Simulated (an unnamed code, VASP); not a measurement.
# Si24H5F3: VASP beside the unnamed code, part 2 of 2

Aim: how closely do two programs agree when they are given the same cell, functional and k mesh? Of the first pair: The structure shown is the start of the unnamed-code relaxation below; VASP solves that cell, so the two are compared at the walk's first step.

VASP 6.6.1 and the unnamed code.

So far. Step 4 (Side by side): The forces differ by 52 meV/Å r.m.s., which is 11.1 % of the r.m.s. force of 0.466 eV/Å (both taken over all components). Where the cell holds vacuum, a pressure given here is an average over it and none of the material. Step 5 (unnamed code: relaxation, PBE): This is the run of step 2 again, met here at its other cell.

## Step 6: VASP: single point, PBE, relaxed atoms in a fixed cell, pair 2

Level of this step: PBE; plane waves and PAW (F, H, Si) (VASP).

The same cell, functional, mesh and smearing now go to VASP, with its own data sets.

File INCAR:

```
SYSTEM = Si24H5F3
PREC = Accurate
ENCUT = 520
EDIFF = 1E-06
NELM = 120
ISMEAR = -1
SIGMA = 0.02
LREAL = Auto
ALGO = Normal
GGA = PE
NBANDS = 84
LORBIT = 11
LWAVE = .FALSE.
LCHARG = .FALSE.
ISIF = 2
LDIPOL = .TRUE.
IDIPOL = 3
DIPOL = 0.5 0.5 0.497
LVHAR = .TRUE.
LASPH = .TRUE.
GGA_COMPAT = .FALSE.
EFERMI = MIDGAP
NELMDL = -8
KPAR = 2
```

File POSCAR:

```
Si24H5F3
1.0
    7.6791796437      0.0000000000      0.0000000000
    3.8395898218      6.6503646517      0.0000000000
    0.0000000000      0.0000000000     24.1437769138
F H Si
3 5 24
Direct
    0.9992740916      0.9992740916      0.7104557693
    0.5014518168      0.9992740916      0.7104557693
    0.9992740916      0.5014518168      0.7104557693
    0.5000000000      0.5000000000      0.7066436000
    1.0000000000      0.0000000000      0.2899297830
    0.5000000000      0.0000000000      0.2899297830
    1.0000000000      0.5000000000      0.2899297830
    0.5000000000      0.5000000000      0.2899297830
    0.0000873836      0.0000873836      0.6431147911
    0.4998252327      0.0000873836      0.6431147911
    0.0000873836      0.4998252327      0.6431147911
    0.5000000000      0.5000000000      0.6446266564
    0.8318465236      0.3340767382      0.6117752062
    0.3340767382      0.3340767382      0.6117752062
    0.8333333333      0.8333333333      0.6114140672
    0.3340767382      0.8318465236      0.6117752062
    0.8336710019      0.3331644991      0.5137907834
    0.3331644991      0.3331644991      0.5137907834
    0.8333333333      0.8333333333      0.5133806996
    0.3331644991      0.8336710019      0.5137907834
    0.1666666667      0.1666666667      0.4806057891
    0.6664915622      0.1670168756      0.4806382749
    0.1670168756      0.6664915622      0.4806382749
    0.6664915622      0.6664915622      0.4806382749
    0.1666666667      0.1666666667      0.3828627570
    0.6666666667      0.1666666667      0.3828627570
    0.1666666667      0.6666666667      0.3828627570
    0.6666666667      0.6666666667      0.3828627570
    1.0000000000      0.0000000000      0.3504008520
    0.5000000000      0.0000000000      0.3504008520
    1.0000000000      0.5000000000      0.3504008520
    0.5000000000      0.5000000000      0.3504008520
```

File KPOINTS:

```
Automatic mesh
0
Gamma
3 3 1
0 0 0
```

Potentials, in the order of the species: F, H and Si (PBE family, release 64).

Started as:

```bash
$ mpirun -np 4 vasp_std
```

Numbers of over 12 decimals in the logs are rounded to 6 here.

What it wrote:

```text
[... set-up lines as in an earlier step ...]
 entering main loop
       N       E                     dE             d eps       ncg     rms          rms(c)
DAV:   1     0.683811506252E+03    0.68381E+03   -0.42951E+04   520   0.110E+03
DAV:   2    -0.715931565411E+02   -0.75540E+03   -0.72706E+03   676   0.213E+02
DAV:   3    -0.164023592461E+03   -0.92430E+02   -0.91452E+02   556   0.766E+01
DAV:   4    -0.167617864198E+03   -0.35943E+01   -0.35776E+01   688   0.166E+01
[...]
DAV:  31    -0.162280606932E+03   -0.24775E-05   -0.10202E-07   376   0.166E-03    0.614E-04
DAV:  32    -0.162280607959E+03   -0.10271E-05   -0.11717E-07   344   0.121E-03    0.768E-04
DAV:  33    -0.162280608121E+03   -0.16252E-06   -0.16709E-08   312   0.446E-04
   1 F= -.16228061E+03 E0= -.16228061E+03  d E =-.322933E-11
```

From OUTCAR (step 6):

```text
  Total        6.3987347      6.3987347      4.8638824     -0.0000000      0.0000000      0.0000000
  in kB        8.3145585      8.3145585      6.3201611     -0.0000000      0.0000000      0.0000000
  external PRESSURE =       7.6497593 kB  Pullay stress =       0.0000000 kB

 POSITION                                       TOTAL-FORCE (eV/Angst)
 -----------------------------------------------------------------------------------
     11.51041      6.64554     17.15309         0.006906      0.003987      0.197309
      7.68754      6.64554     17.15309        -0.006906      0.003987      0.197309
      9.59897      3.33484     17.15309         0.000000     -0.007975      0.197309
      5.75938      3.32518     17.06105        -0.000000     -0.000000      0.000712
      0.00000      0.00000      7.00000        -0.000064     -0.000037     -0.761886
      3.83959      0.00000      7.00000         0.000064     -0.000037     -0.761886
      1.91979      3.32518      7.00000        -0.000000      0.000073     -0.761886
      5.75938      3.32518      7.00000        -0.000000     -0.000000     -0.762521
      0.00101      0.00058     15.52722        -0.004552     -0.002628     -0.194347
      3.83858      0.00058     15.52722         0.004552     -0.002628     -0.194347
      1.91979      3.32402     15.52722        -0.000000      0.005256     -0.194347
      5.75938      3.32518     15.56372        -0.000000     -0.000000      0.012534
      7.67062      2.22173     14.77056         0.002878     -0.001662     -0.009317
      3.84815      2.22173     14.77056        -0.002878     -0.001662     -0.009317
[...]
-----------------------------------------------------------------------------------
    total drift:                               -0.000000     -0.000000     -0.000803

  FREE ENERGIE OF THE ION-ELECTRON SYSTEM (eV)
  ---------------------------------------------------
  free  energy   TOTEN  =      -162.2806081214 eV

  energy  without entropy=     -162.2806081214  energy(sigma->0) =     -162.28060812

[... 2 parts as in an earlier step ...]

[... 1 further part left out ...]
[key lines of the parts left out:]
E-fermi :  -0.2936
```

## Step 7: Comparison

Both answers:

```csv
quantity,unnamed code,VASP,difference
gap on the k mesh (eV),1.030,1.032,-0.002
```

Forces on 10 of the 32 atoms, those with the largest forces and the largest differences (eV/Å; atoms numbered as in POSCAR):

```
atom        unnamed x, y, z           VASP x, y, z
  F1   0.006, 0.004, -0.008    0.007, 0.004, 0.197
  F2  -0.006, 0.004, -0.008   -0.007, 0.004, 0.197
  F3  0.000, -0.007, -0.008   0.000, -0.008, 0.197
  H5   0.000, 0.000, -0.775   0.000, 0.000, -0.762
  H7   0.000, 0.000, -0.775   0.000, 0.000, -0.762
  H8   0.000, 0.000, -0.775   0.000, 0.000, -0.763
Si29  -0.002, -0.001, 0.853  -0.002, -0.001, 0.842
Si30   0.002, -0.001, 0.853   0.002, -0.001, 0.842
Si31    0.000, 0.003, 0.853    0.000, 0.003, 0.842
Si32    0.000, 0.000, 0.845    0.000, 0.000, 0.834
```

The forces differ by 51 meV/Å r.m.s., which is 21.7 % of the r.m.s. force of 0.237 eV/Å (both taken over all components). A gap on the mesh is an upper bound, since the band edges may lie between its points. Where the cell holds vacuum, a pressure given here is an average over it and none of the material.

## Step 8: VASP: single point, PBE, pair 3

With cell and atoms fixed, the geometry can't cause a difference; cores, projectors, grids and the points listed under the comparison can.

INCAR is that of step 6.

POSCAR is that of step 6.

KPOINTS is that of step 6.

Started as:

```bash
$ mpirun -np 4 vasp_std
```

What it wrote:

```text
[... set-up lines as in an earlier step ...]
 entering main loop
       N       E                     dE             d eps       ncg     rms          rms(c)
[... 33 cycles as in an earlier step ...]
   1 F= -.16228061E+03 E0= -.16228061E+03  d E =-.322933E-11
```

Hardware: 4 MPI ranks of AMD EPYC 9R45 (Zen 5), shared host.

Parts of OUTCAR (step 8):

```text
[... 6 parts as in an earlier step ...]

[... 1 further part left out ...]
[key lines of the parts left out:]
E-fermi :  -0.2936
```

## Step 9: unnamed code: single point, PBE, pair 3

The same cell, functional, mesh and smearing now go to the unnamed code, which takes its cutoff from its data sets.

The cell is taken from a series of runs on this material, whose earlier steps may have relaxed, scaled, displaced or heated it; both programs get it as it stands.

File input.yaml:

```yaml
crystal:
  lattice:
    - [7.6791796437, 0.0, 0.0]
    - [3.8395898218, 6.6503646517, 0.0]
    - [0.0, 0.0, 24.1437769138]
  atoms:
    - { symbol: F, position: [-0.0007259084, -0.0007259084, 0.7104557693] }
    - { symbol: F, position: [0.5014518168, -0.0007259084, 0.7104557693] }
    - { symbol: F, position: [-0.0007259084, 0.5014518168, 0.7104557693] }
    - { symbol: H, position: [0.5, 0.5, 0.7066436] }
    - { symbol: Si, position: [8.73836e-05, 8.73836e-05, 0.6431147911] }
    - { symbol: Si, position: [0.4998252327, 8.73836e-05, 0.6431147911] }
    - { symbol: Si, position: [8.73836e-05, 0.4998252327, 0.6431147911] }
    - { symbol: Si, position: [0.5, 0.5, 0.6446266564] }
    - { symbol: Si, position: [0.8318465236, 0.3340767382, 0.6117752062] }
    - { symbol: Si, position: [0.3340767382, 0.3340767382, 0.6117752062] }
    - { symbol: Si, position: [0.8333333333, 0.8333333333, 0.6114140672] }
    - { symbol: Si, position: [0.3340767382, 0.8318465236, 0.6117752062] }
    - { symbol: Si, position: [0.8336710019, 0.3331644991, 0.5137907834] }
    - { symbol: Si, position: [0.3331644991, 0.3331644991, 0.5137907834] }
    - { symbol: Si, position: [0.8333333333, 0.8333333333, 0.5133806996] }
    - { symbol: Si, position: [0.3331644991, 0.8336710019, 0.5137907834] }
    - { symbol: Si, position: [0.1666666667, 0.1666666667, 0.4806057891] }
    - { symbol: Si, position: [0.6664915622, 0.1670168756, 0.4806382749] }
    - { symbol: Si, position: [0.1670168756, 0.6664915622, 0.4806382749] }
    - { symbol: Si, position: [0.6664915622, 0.6664915622, 0.4806382749] }
    - { symbol: Si, position: [0.1666666667, 0.1666666667, 0.382862757] }
    - { symbol: Si, position: [0.6666666667, 0.1666666667, 0.382862757] }
    - { symbol: Si, position: [0.1666666667, 0.6666666667, 0.382862757] }
    - { symbol: Si, position: [0.6666666667, 0.6666666667, 0.382862757] }
    - { symbol: Si, position: [0.0, 0.0, 0.350400852] }
    - { symbol: Si, position: [0.5, 0.0, 0.350400852] }
    - { symbol: Si, position: [0.0, 0.5, 0.350400852] }
    - { symbol: Si, position: [0.5, 0.5, 0.350400852] }
    - { symbol: H, position: [0.0, 0.0, 0.289929783] }
    - { symbol: H, position: [0.5, 0.0, 0.289929783] }
    - { symbol: H, position: [0.0, 0.5, 0.289929783] }
    - { symbol: H, position: [0.5, 0.5, 0.289929783] }
kpoints:
  mp_grid: { grid: [3, 3, 1] }
scf:
  occupations: { method: fermi_dirac, width: 0.02 }
  n_extra_bands: 35
hamiltonian:
  xc: pbe
  pseudopotentials: { kind: paw }
output:
  forces: true
  write_potential: true
  volumetric_format: []
  dos:
    projected:
      site_lists:
        adsorbate: [0, 1, 2, 3]
        layer_1: [4, 5, 6, 7]
        layer_2: [8, 9, 10, 11]
        layer_3: [12, 13, 14, 15]
        middle: [16, 17, 18, 19]
        other_layers: [20, 21, 22, 23, 24, 25, 26, 27, 28, 29, 30, 31]
    de: 0.05
    e_range: [-30, 12]
    method: { smearing: { sigma: 0.12, scheme: gaussian } }
  eigenstates:
    kpoints:
      - [0.33333333, -0.33333333, 0.0]
      - [0.25, -0.375, 0.0]
      - [0.16666667, -0.41666667, 0.0]
      - [0.08333333, -0.45833333, 0.0]
      - [0.0, 0.5, 0.0]
      - [-0.08333333, 0.45833333, 0.0]
      - [-0.16666667, 0.41666667, 0.0]
      - [-0.25, 0.375, 0.0]
      - [-0.33333333, 0.33333333, 0.0]
      - [-0.41666667, 0.29166667, 0.0]
      - [0.5, 0.25, 0.0]
      - [0.41666667, 0.20833333, 0.0]
      - [0.33333333, 0.16666667, 0.0]
      - [0.25, 0.125, 0.0]
      - [0.16666667, 0.08333333, 0.0]
      - [0.08333333, 0.04166667, 0.0]
      - [0.0, 0.0, 0.0]
      - [0.07142857, 0.0, 0.0]
      - [0.14285714, 0.0, 0.0]
      - [0.21428571, 0.0, 0.0]
      - [0.28571429, 0.0, 0.0]
      - [0.35714286, 0.0, 0.0]
      - [0.42857143, 0.0, 0.0]
      - [0.5, 0.0, 0.0]
      - [-0.42857143, 0.0, 0.0]
      - [-0.35714286, 0.0, 0.0]
      - [-0.28571429, 0.0, 0.0]
      - [-0.21428571, 0.0, 0.0]
      - [-0.14285714, 0.0, 0.0]
      - [-0.07142857, 0.0, 0.0]
      - [0.04166667, 0.08333333, 0.0]
      - [0.08333333, 0.16666667, 0.0]
      - [0.125, 0.25, 0.0]
      - [0.16666667, 0.33333333, 0.0]
      - [0.20833333, 0.41666667, 0.0]
      - [0.25, 0.5, 0.0]
      - [0.29166667, -0.41666667, 0.0]
    e_range: [-8.0, 6.0]
    unfold:
      supercell_matrix: [[2, 0, 0], [0, 2, 0], [0, 0, 1]]
      layers:
        axis: 3
        edges: [0.124256, 0.425837, 0.425937, 0.57569, 0.57579, 0.876127]
efield:
  axis: 3
  dipole_correction: true
```

Started as:

```bash
$ dft run input.yaml --threads 4 --pin off --max-ram 11264MiB --backend cpu --events-out ev --progress --plain --runs-dir out
```

What it wrote:

```text
[...]
Crystal: 32 atoms, lattice volume = 1233.007 Å³
Basis set: ecut = 420 eV, 24051 PW (Γ), exchange–correlation on 108×108×324 points (8 copies of the dense FFT grid, shifted against one another)
Bands: 96, of which v1, the nominal top of the filled ones, is band 61 counted from 1 (60 counted from 0)
Symmetry: 6 space group operations
[...]
max |Σ_I F_I| component: 2.17e-4 eV/Å
--- Band table (eV) ---
  k-point 0: bands = [... 57 lower, -1.0156, -1.0156, -0.5752, -0.5752, 0.4547, 0.4547, 0.4774, 1.0103, ... 31 higher]
  k-point 1: bands = [... 57 lower, -1.9653, -1.5954, -1.4929, -0.9663, 0.5946, 1.2140, 1.2933, 1.2988, ... 31 higher]
  k-point 2: bands = [... 57 lower, -2.3156, -1.9509, -1.9068, -1.7706, 1.4868, 1.6293, 1.7197, 2.0428, ... 31 higher]
[key lines of the parts left out:]
SCF converged after 9 iterations
Free energy (F): -17765.361100 eV
Fermi energy:    -0.061752 eV
Dipole field:    D = -0.064462 V/Å  (p = -0.439246 e·Å, saw-weighted, corrected)
Work function:   Φ+ = 5.6326 eV   Φ− = 4.0763 eV
```

The job ended after 4.8 min (4 threads of Arm Neoverse V1, shared host; peak memory 4.7 GiB).

## Step 10: Side by side

Compared:

| quantity | unnamed code | VASP | difference |
| --- | --- | --- | --- |
| gap on the k mesh (eV) | 1.030 | 1.032 | -0.002 |

Forces on 10 of the 32 atoms, those with the largest forces and the largest differences (eV/Å; atoms numbered as in POSCAR):

(Unchanged from step 7.)

The forces differ by 51 meV/Å r.m.s., which is 21.7 % of the r.m.s. force of 0.237 eV/Å (both taken over all components). A gap on the mesh is an upper bound, since the band edges may lie between its points. Where the cell holds vacuum, a pressure given here is an average over it and none of the material.

## Step 11: Outcome

| Property | Result |
| --- | --- |
| r.m.s. force difference (single point, PBE, start cell, pair 1) | 11 % of the r.m.s. force |
| r.m.s. force difference (single point, PBE, relaxed atoms in a fixed cell, pair 2) | 22 % of the r.m.s. force |
| r.m.s. force difference (single point, PBE, pair 3) | 22 % of the r.m.s. force |

**Reading.** The r.m.s. force difference is 22 % of the r.m.s. force (single point, PBE, relaxed atoms in a fixed cell, pair 2), beyond the 3 % picked in this series as the mark of a large difference. What causes the difference of the single point, PBE, start cell, pair 1 pair stays open here. What causes the difference of the single point, PBE, relaxed atoms in a fixed cell, pair 2 pair stays open here. What causes the difference of the single point, PBE, pair 3 pair stays open here. Pairs 2 and 3 hold one cell, so they aren't independent. How closely two codes agree says nothing of how well the functional describes the real material.

[Lines on the potential files, build, host, timing and source positions are cut from VASP's logs without a mark.]

[Logs are printed without paths, hosts, clocks, repeated set-up lines and the standing remarks that a program may print on its own settings, such as how far it seeks lower states.]

[Hosts, paths, dates, database ids (printed as entryN), source tags and the programs' standing remarks are cut or masked in the printed files.]

[VASP runs that did not converge can be left out without a line of their own.]
